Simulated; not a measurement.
A plane-wave DFT run (scalar-relativistic PAW potentials unless the input names others): input and command.

```yaml
crystal:
  lattice:
    - [2.9463227419, 0.0, 0.0]
    - [-1.473161371, 2.6036636146, 0.0]
    - [0.0, 0.0, 30.0]
  atoms:
    - { symbol: Ti, position: [0.3328665521, 0.6657331042, 0.5389284131] }
    - { symbol: Ti, position: [0.6671334479, 0.3342668958, 0.4610715869] }
    - { symbol: C, position: [0.0, 0.0, 0.5] }
  periodic: [true, true, false]
basis:
  ecutwfc: 420
kpoints:
  mp_grid: { grid: [18, 18, 1] }
hamiltonian:
  xc: pbe
  dispersion: d3bj
scf:
  occupations: { method: fixed }
  max_iter: 80
output:
  forces: true
  eigenvalues: true
  stress: true
```

```bash
dft run input.yaml --threads 1 --pin off --max-ram 2560MiB --backend cpu --events-out ev --progress --plain --runs-dir out
```

Abridged log:
```
Basis set: ecut = 420 eV, 4373 PW (Γ), exchange–correlation on 40×40×432 points (8 copies of the dense FFT grid, shifted against one another)
Bands: 18, of which v1, the nominal top of the filled ones, is band 14 counted from 1 (13 counted from 0)
Symmetry: 4 space group operations
k-points: 91 of 324
SCF iter   1: F=—  HF=-5250.972514 eV  |F-HF|=—  |Δ(HF+E_count)|=         —  Δρ=3.26e-3  dr2=1.68e-2  ethr=1.77e-3  ⟨swp⟩=6.4  Hψ=9158  notcnv=0  defer=169
SCF iter   2: F=—  HF=-5250.973132 eV  |F-HF|=—  |Δ(HF+E_count)|=   6.18e-4  Δρ=1.56e-3  dr2=3.24e-3  ethr=5.99e-5  ⟨swp⟩=4.0  Hψ=4492  notcnv=0  defer=182
SCF iter   3: F=—  HF=-5250.974462 eV  |F-HF|=—  |Δ(HF+E_count)|=   1.33e-3  Δρ=8.32e-4  dr2=1.30e-3  ethr=1.16e-5  ⟨swp⟩=3.7  Hψ=3595  notcnv=0  defer=182
SCF iter   4: F=—  HF=-5250.974737 eV  |F-HF|=—  |Δ(HF+E_count)|=   2.75e-4  Δρ=1.96e-4  dr2=1.08e-4  ethr=4.63e-6  ⟨swp⟩=2.9  Hψ=2970  notcnv=0  defer=182
SCF iter   5: F=—  HF=-5250.974804 eV  |F-HF|=—  |Δ(HF+E_count)|=   6.73e-5  Δρ=5.63e-5  dr2=2.80e-5  ethr=3.86e-7  ⟨swp⟩=3.5  Hψ=3460  notcnv=0  defer=180
SCF iter   6: F=—  HF=-5250.974901 eV  |F-HF|=—  |Δ(HF+E_count)|=   9.66e-5  Δρ=2.05e-5  dr2=1.37e-6  ethr=1.00e-7  ⟨swp⟩=2.8  Hψ=2248  notcnv=0  defer=172
SCF iter   7: F=—  HF=-5250.974902 eV  |F-HF|=—  |Δ(HF+E_count)|=   1.28e-6  Δρ=6.24e-6  dr2=2.07e-7  ethr=4.91e-9  ⟨swp⟩=3.7  Hψ=3274  notcnv=0  defer=171
SCF iter   8: F=-5250.974902 eV  HF=-5250.974902 eV  |F-HF|=2.39e-8  |Δ(HF+E_count)|=   4.72e-8  Δρ=2.36e-6  dr2=3.48e-8  ethr=3.57e-10  ⟨swp⟩=14.3  Hψ=10838  notcnv=0
SCF 1 converged in 8 iterations: F = -5250.974902 eV  dr2 = 3.48e-8
SCF converged after 8 iterations
Free energy (F): -5250.974902 eV
Harris-Foulkes:  -5250.974902 eV  (|F-HF|=2.39e-8)
Internal energy: -5250.974902 eV  (E = F + TS)
E sigma→0 (E₀):  -5250.974902 eV
Fermi energy:    -3.959545 eV
  E_disp       = -0.867939  (pairwise vdW)
--- Forces (eV/Å), atoms counted from 1 ---
  atom   1  Ti     0.00000000    -0.02423932    -0.09873616
  atom   2  Ti     0.00000000     0.02423932     0.09873616
  atom   3  C      0.00000000     0.00000000     0.00000000
--- 2D stress c σ (N/m, compression-positive) ---
        4.719247       0.000000       0.000000
        0.000000       2.099766       0.000000
        0.000000       0.000000       0.000000
  P = ½ c Tr σ = 3.4095 N/m
```

Problem. What should be changed?

Solution. The fault is fixed occupations on a metal: they fill the same number of bands at every k-point, while the true filling differs from point to point (scf.occupations: {"method": "gaussian", "width": 0.1} → {"method": "fixed"}, the first being the value of the sound run). Setting it back cures it. The run converged all the same, with an energy at zero smearing 60.55 meV/atom above the reference's, largest force 0.102 eV/Å, no gap on the mesh, so convergence alone doesn't show that an input is right. A reference run on usual settings, whose relaxation ended at this geometry, converged, and the end of its own relaxation has largest force 0.008 eV/Å, no gap on the mesh.

It took 29 s on 1 thread of Intel(R) Xeon(R) Platinum 8259CL CPU @ 2.50GHz (Skylake/Cascade Lake) (shared host), peak memory 0.67 GiB.